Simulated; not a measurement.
Computed with DFT PBE, scalar-relativistic, plane waves, PAW, and for the lanthanide a 4f-in-core norm-conserving potential. Settings: cutoff 660 eV, Γ-centred meshes spaced at most about 0.3 Å⁻¹, and about 0.25 Å⁻¹ or finer for metals (2π included), Gaussian smearing. No spin polarisation.

These are static total energies at zero pressure.

Compare these two cells of PrBe₃Si, each relaxed at this level.

A.

```xyz
5
Lattice="-1.9711 1.9711 4.7292 1.9711 -1.9711 4.7292 1.9711 1.9711 -4.7292" Properties=species:S:1:pos:R:3 pbc="T T T"
Pr    0.0000    0.0000    0.1947
Be    0.0000    0.0000    3.7419
Be    1.9711    0.0000    2.6142
Be    0.0000    1.9711    2.6142
Si    0.0000    0.0000    6.1105
```

B.

```xyz
5
Lattice="-1.9113 1.9113 4.9726 1.9113 -1.9113 4.9726 1.9113 1.9113 -4.9726" Properties=species:S:1:pos:R:3 pbc="T T T"
Pr    0.0000    0.0000    0.0000
Be    0.0000    0.0000    6.1729
Be    0.0000    0.0000    3.7723
Be    0.0000    1.9113    2.4863
Si    1.9113    0.0000    2.4863
```

Question: Which arrangement of the elements on these sites is preferred, and by what margin?

Answer: A is lower, by 21 meV/atom. The two share one framework of sites and differ in which element sits where. A has space group I4mm (No. 107), 14.7 Å³/atom and no gap on its mesh; B has space group I-4m2 (No. 119), 14.5 Å³/atom and no gap. Counting Be or Pr atoms around Si (for each partner element, those within 1.25 times its shortest distance or 1.15 times the sum of covalent radii, where it is the nearest in units of that sum or under 1.3; a plus sign parts groups by distance over the sum of covalent radii), A has Si 4+6 and B has Si 8+4. Both come from invented guesses.

For metals, differences of a few meV/atom aren't resolved. Cells relaxed within their symmetry can be saddle points.

The lanthanide is trivalent by construction, without f bands, f moments or other valences.
